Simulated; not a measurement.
**CuW3: from a trial structure to a relaxed crystal**

The calculation used DFT PBE, scalar-relativistic, plane waves, PAW. Cutoff 420 eV, Γ-centred k mesh, Gaussian smearing, no spin polarisation in the final step.

CuW3 was placed on the A15 structure type (Pm-3n, No. 223), with Cu in place of Si, W in place of Cr, at a guessed volume.

```yaml
crystal:
  lattice:
    - [5.01419, 0.00000, 0.00000]
    - [0.00000, 5.01419, 0.00000]
    - [0.00000, 0.00000, 5.01419]
  atoms:
    - { symbol: Cu, position: [0.00000, 0.00000, 0.00000] }
    - { symbol: Cu, position: [0.50000, 0.50000, 0.50000] }
    - { symbol: W, position: [0.00000, 0.50000, 0.25000] }
    - { symbol: W, position: [0.00000, 0.50000, 0.75000] }
    - { symbol: W, position: [0.25000, 0.00000, 0.50000] }
    - { symbol: W, position: [0.75000, 0.00000, 0.50000] }
    - { symbol: W, position: [0.50000, 0.75000, 0.00000] }
    - { symbol: W, position: [0.50000, 0.25000, 0.00000] }
```

Cell and atoms relax at zero pressure; the relaxation can't lower the symmetry of the start. After a coarse first stage the cell is made exact in the group found at 0.06 Å.

The zero of energy is the elements' standard structures at the same level; no fitted shifts are applied.

Describe the relaxed structure.

It keeps Pm-3n (No. 223). The result has the A15 structure. Conventional cell: a = 4.947 Å. Around Cu lie 12 W at 2.77 Å; around W lie 2 W at 2.47 Å, 4 Cu at 2.77 Å and 8 W at 3.03 Å.

```
Cu W
1.0
     4.94743    0.00000    0.00000
     0.00000    4.94743    0.00000
     0.00000    0.00000    4.94743
Cu W
2 6
Cartesian
  0.0000 0.0000 0.0000
  2.4737 2.4737 2.4737
  0.0000 2.4737 1.2369
  0.0000 2.4737 3.7106
  1.2369 0.0000 2.4737
  3.7106 0.0000 2.4737
  2.4737 3.7106 0.0000
  2.4737 1.2369 0.0000
```

What are its volume, energy, density and gap?

The volume per atom is 15.14 Å³ and the density is 16.87 g/cm³. The energy over the elements is 0.28 eV/atom. The gap on the 8×8×8 mesh is 0 eV (a metal).

The final run used a 8×8×8 mesh on its 8-atom cell and 0.10 eV smearing. The k mesh leaves about 4 meV/atom of noise in metals. Spin–orbit coupling is left out. A structure relaxed within its symmetry needn't be a true minimum. The steps took about 4 core-minutes in all.